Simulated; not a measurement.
Computed with an electronic-structure code, DFT PBE, scalar-relativistic, plane waves, PAW, and for the lanthanide a 4f-in-core norm-conserving potential. Settings: cutoff 770 eV, Γ-centred meshes spaced at most about 0.3 Å⁻¹, and about 0.25 Å⁻¹ or finer for metals (2π included), Gaussian smearing. No spin polarisation.

These are static total energies at zero pressure.

Two forms of BaErB4 were relaxed alike.

1.

Space group P6/mmm (No. 191). a = 3.274 Å, b = 3.274 Å, c = 8.689 Å, α = 90.00°, β = 90.00°, γ = 120.00°
```
atom  site  symmetry       x       y       z
  Ba    1a     6/mmm  0.0000  0.0000  0.0000
  Er    1b     6/mmm  0.0000  0.0000  0.5000
   B    4h       3m.  0.6667  0.3333  0.2868
```

2.

Space group P4/mmm (No. 123). a = 5.794 Å, b = 5.794 Å, c = 4.588 Å, α = 90.00°, β = 90.00°, γ = 90.00°
```tsv
atom	site	symmetry	x	y	z
Ba	1d	4/mmm	0.5000	0.5000	0.5000
Er	1a	4/mmm	0.0000	0.0000	0.0000
B	4k	m.2m	0.1442	0.1442	0.5000
```

Task: Which would you expect to be lower, and how large is the difference?

Result: Cell 1 is lower, by 0.88 eV/atom. Cell 1 has space group P6/mmm (No. 191), 13.4 Å³/atom and no gap on its mesh; cell 2 has space group P4/mmm (No. 123), 25.7 Å³/atom and no gap. Counting B atoms around Ba and Er (those within 1.25 times the shortest such distance or 1.15 times the sum of covalent radii, 1.27 where that leaves under three), cell 1 has Ba 12, Er 12 and cell 2 has Ba 4, Er 8. Cell 1 holds B–B nets (shortest 1.89 Å); cell 2 holds B–B units of three or more atoms (shortest 1.67 Å). The denser one is the lower, and pressure would at first widen the difference. In cell 1, Ba has 12 B at 3.13 Å, 6 Ba at 3.27 Å and 2 Er at 4.34 Å; around Er lie 12 B at 2.65 Å and 6 Er at 3.27 Å; around B lie 3 B at 1.89 Å, 3 Er at 2.65 Å and 3 Ba at 3.13 Å. In cell 2, around Ba lie 4 B at 2.92 Å; Er has 8 B at 2.58 Å; B has 2 B at 1.67 Å, 1 B at 2.36 Å, 2 Er at 2.58 Å and 1 Ba at 2.92 Å. Both come from invented guesses.

Cells relaxed within their symmetry can be saddle points.

The lanthanide is trivalent by construction, without f bands, f moments or other valences.
